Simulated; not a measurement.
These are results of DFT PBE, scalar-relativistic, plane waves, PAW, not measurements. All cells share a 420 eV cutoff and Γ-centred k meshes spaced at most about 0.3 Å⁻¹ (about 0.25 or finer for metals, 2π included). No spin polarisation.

Each guess is relaxed in cell and atoms at zero pressure, on a coarse mesh first where it starts far from rest and then on a converged one. The steps can't lower the symmetry of the start, but it can rise. Energies are static (0 K, no zero-point motion).

Two unrelaxed guesses for ZrTa2C2:

Guess 1.

```yaml
crystal:
  lattice:
    - [4.07856, 0.00000, 0.00000]
    - [0.00000, 4.07856, 0.00000]
    - [0.00000, 0.00000, 5.55424]
  atoms:
    - { symbol: Zr, position: [0.00000, 0.00000, 0.23090] }
    - { symbol: Ta, position: [0.50000, 0.00000, 0.82429] }
    - { symbol: Ta, position: [0.00000, 0.50000, 0.82429] }
    - { symbol: C, position: [0.00000, 0.00000, 0.83832] }
    - { symbol: C, position: [0.00000, 0.00000, 0.61597] }
```

Guess 2.

```yaml
crystal:
  lattice:
    - [-1.93670, 1.93670, 4.75829]
    - [1.93670, -1.93670, 4.75829]
    - [1.93670, 1.93670, -4.75829]
  atoms:
    - { symbol: Zr, position: [0.00000, 0.00000, 0.00000] }
    - { symbol: Ta, position: [0.75000, 0.25000, 0.50000] }
    - { symbol: Ta, position: [0.25000, 0.75000, 0.50000] }
    - { symbol: C, position: [0.38800, 0.38800, 0.00000] }
    - { symbol: C, position: [0.61200, 0.61200, 0.00000] }
```

Task: Which guess leads to the lower structure, and by how much?

Result: Guess 2 ends lower, by 0.33 eV/atom. Guess 1: P4mm at 18.5 Å³/atom → P4/mmm at 19.3 Å³/atom; Guess 2: I4/mmm at 14.3 Å³/atom → I4/mmm at 13.2 Å³/atom. Counting C atoms around Ta and Zr (those within 1.25 times the shortest such distance or 1.15 times the sum of covalent radii), the end of guess 1 has Zr 2, Ta 4 and the end of guess 2 has Zr 8, Ta 4. The end of guess 1 and the end of guess 2 both hold C–C pairs. End of guess 1. Conventional cell: a = 4.130 Å, c = 5.668 Å. Zr has 2 C at 2.10 Å and 8 Ta at 3.51 Å; around Ta lie 4 C at 2.19 Å, 4 Ta at 2.92 Å and 4 Zr at 3.51 Å; around C lie 1 C at 1.46 Å, 1 Zr at 2.10 Å and 4 Ta at 2.19 Å. End of guess 2. Conventional cell: a = 3.692 Å, c = 9.716 Å. Zr has 8 C at 2.72 Å and 8 Ta at 3.05 Å; Ta is surrounded by 4 C at 2.49 Å, 4 Ta at 2.61 Å and 4 Zr at 3.05 Å; C is surrounded by 1 C at 1.52 Å, 4 Ta at 2.49 Å and 4 Zr at 2.72 Å.

Ends held by symmetry can be saddle points. Neither end is the lowest form computed: that has space group R-3m (No. 166) and lies 0.91 eV/atom below the better end. Even the lowest of the cells shown lies +0.18 eV/atom against the elements. Spin–orbit coupling, which can matter for Ta, is left out. Some types were kept out of the candidates beforehand, so the set may lack a known form.
